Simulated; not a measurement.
Method: DFT PBE, scalar-relativistic, plane waves, PAW. Settings: cutoff 420 eV, Γ-centred meshes spaced at most about 0.3 Å⁻¹, and about 0.25 Å⁻¹ or finer for metals (2π included), Gaussian smearing. No spin polarisation.

Each guess is relaxed in cell and atoms at zero pressure, on a coarse mesh first where it starts far from rest and then on a converged one. The steps can't lower the symmetry of the start, but it can rise. Energies are static (0 K, no zero-point motion).

Two unrelaxed guesses for Ca₂TaO₃:

A.

```yaml
crystal:
  lattice:
    - [3.42446, 0.00000, 0.00000]
    - [-1.71223, 2.96567, 0.00000]
    - [0.00000, 0.00000, 15.92374]
  atoms:
    - { symbol: Ca, position: [0.00000, 0.00000, 0.25000] }
    - { symbol: Ca, position: [0.00000, 0.00000, 0.58333] }
    - { symbol: Ca, position: [0.00000, 0.00000, 0.41667] }
    - { symbol: Ca, position: [0.00000, 0.00000, 0.75000] }
    - { symbol: Ta, position: [0.00000, 0.00000, 0.91667] }
    - { symbol: Ta, position: [0.00000, 0.00000, 0.08333] }
    - { symbol: O, position: [0.33333, 0.66667, 0.00000] }
    - { symbol: O, position: [0.33333, 0.66667, 0.33333] }
    - { symbol: O, position: [0.33333, 0.66667, 0.66667] }
    - { symbol: O, position: [0.66667, 0.33333, 0.16667] }
    - { symbol: O, position: [0.66667, 0.33333, 0.50000] }
    - { symbol: O, position: [0.66667, 0.33333, 0.83333] }
```

B.

```yaml
crystal:
  lattice:
    - [2.49299, 1.43933, 4.21090]
    - [-2.49299, 1.43933, 4.21090]
    - [0.00000, -2.87865, 4.21090]
  atoms:
    - { symbol: Ca, position: [0.12267, 0.12267, 0.12267] }
    - { symbol: Ca, position: [0.87733, 0.87733, 0.87733] }
    - { symbol: Ta, position: [0.50000, 0.50000, 0.50000] }
    - { symbol: O, position: [0.50000, 0.00000, 0.50000] }
    - { symbol: O, position: [0.00000, 0.50000, 0.50000] }
    - { symbol: O, position: [0.50000, 0.50000, 0.00000] }
```

**Question.** Which guess leads to the lower structure, and by how much?

**Answer.** A ends lower, by 283 meV/atom. A: P-6m2 at 13.5 Å³/atom → P-6m2 at 12.8 Å³/atom; B: R-3m at 15.1 Å³/atom → R-3m at 13.8 Å³/atom. Counting O atoms around Ca and Ta (those within 1.25 times the shortest such distance or 1.15 times the sum of covalent radii, 1.27 where that leaves under three), the end of A has Ca 6, Ta 6 and the end of B has Ca 3, Ta 6. End of A. Conventional cell: a = 3.145 Å, c = 17.930 Å. Around Ca on its first site lie 6 O at 2.34–2.37 Å, 1 Ca at 2.97 Å and 1 Ta at 3.02 Å; around Ta lie 6 O at 2.35 Å, 7 Ta at 2.99–3.15 Å and 1 Ca at 3.02 Å; O on a site of symmetry -6m2 is surrounded by 6 Ta at 2.35 Å; 4 more sites not described. End of B. Conventional cell: a = 5.631 Å, c = 9.077 Å. Around Ca lie 3 O at 2.22 Å, 1 Ca at 3.01 Å, 1 Ta at 3.03 Å, 6 O at 3.19 Å, 3 Ta at 3.25 Å and 3 Ca at 3.25 Å; around Ta lie 6 O at 2.22 Å, 2 Ca at 3.03 Å and 6 Ca at 3.25 Å; around O lie 2 Ta at 2.22 Å and 2 Ca at 2.22 Å.

Ends held by symmetry can be saddle points. Neither end is the lowest form computed: that has Ca and Ta ordered on rock salt sites, space group P-3m1 (No. 164) and lies 143 meV/atom below the better end. These runs have no spin–orbit coupling, which can matter for Ta. In R-3m an odd number of electrons in the primitive cell allows no gap without spin; a larger cell or a magnetic state could open one. A magnetic state wasn't ruled out in cells without spin, among them R-3m. Some structure types and database cells were kept out of the candidates from the start, so a known form may be missing.
